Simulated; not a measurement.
Sr2TeS as one 4-atom ordering (R-3m) on the rocksalt lattice, relaxed with r2SCAN: 5 runs in a plane-wave code, each a calculation of independent-particle optics. Space group R-3m (No. 166), trigonal; conventional cell a = 4.493 Å, c = 22.203 Å, 32.35 Å³ an atom. Around S lie 6 Sr at 3.09 Å; around Te lie 6 Sr at 3.29 Å; around Sr lie 3 S at 3.09 Å and 3 Te at 3.29 Å. No spin polarisation and no zero-point or thermal motion; the cell was built from a prototype and may be hypothetical.

```yaml
crystal:
  lattice:
    - [2.24653, 1.29703, 7.40094]
    - [-2.24653, 1.29703, 7.40094]
    - [0.00000, -2.59407, 7.40094]
  atoms:
    - { symbol: S, position: [0.00000, 0.00000, 0.00000] }
    - { symbol: Te, position: [0.50000, 0.50000, 0.50000] }
    - { symbol: Sr, position: [0.25778, 0.25778, 0.25778] }
    - { symbol: Sr, position: [0.74222, 0.74222, 0.74222] }
```

On meshes this coarse, single peaks can be features of the mesh. No local fields, no excitons; the zone sum runs over the cells of the mesh, and ε∞ includes the bands left out of the spectrum. Up to four peaks are listed, those above 15 % of the tallest and inside the complete range; the four can differ from row to row. Rows marked drawn have settings drawn at random (some not listed).

| functional | k mesh | broadening (eV) | scissors (eV) | range (eV) | settings | direct gap on the mesh before scissors (eV) | ε∞ xx | ε∞ yy | ε∞ zz | complete up to (eV) | tallest peaks of mean ε₂ (eV) |
| --- | --- | --- | --- | --- | --- | --- | --- | --- | --- | --- | --- |
| PBE | 6×6×6 | 0.1 | 0.00 | 0–13 | chosen | 2.32 | 5.95 | 5.95 | 5.98 | 13.0 | 4.05 4.70 5.55 6.00 |
| r2SCAN | 6×6×6 | 0.1 | 0.00 | 0–13 | chosen | 2.70 | 5.19 | 5.19 | 5.24 | 13.0 | 5.20 6.05 6.35 6.65 |
| PBE | 6×6×6 | 0.1 | 0.81 (to HSE06) | 0–13 | chosen | 2.32 | 5.28 | 5.28 | 5.31 | 13.0 | 4.85 5.50 6.35 6.80 |
| PBE | 4×4×4 | 0.03 | 0.00 | 2–10 | drawn | 2.31 | 5.95 | 5.95 | 5.98 | 10.0 | 3.40 4.00 4.60 5.60 |
| PBEsol | 4×4×4 | 0.03 | 0.60 | 0–30 | drawn | 2.22 | 5.61 | 5.61 | 5.64 | 30.0 | 4.00 5.20 6.00 22.80 |

The fundamental gap is indirect (1.70 eV with PBE on 6×6×6); the table holds the direct one.

No spin-orbit coupling is included; it can move band edges with weight on the heavy atoms by tenths of an eV.

Cost: 5 timed runs behind this (inputs of 4 atoms) took 28 s to 2 min of wall time each (median 71 s), on 4 threads of Arm Neoverse N1. Launch command: `dft run input.yaml --threads 4 --pin off --max-ram 3686MiB --backend cpu --events-out ev --progress --plain --runs-dir out`. The hosts were shared with other jobs. The program was a development build.
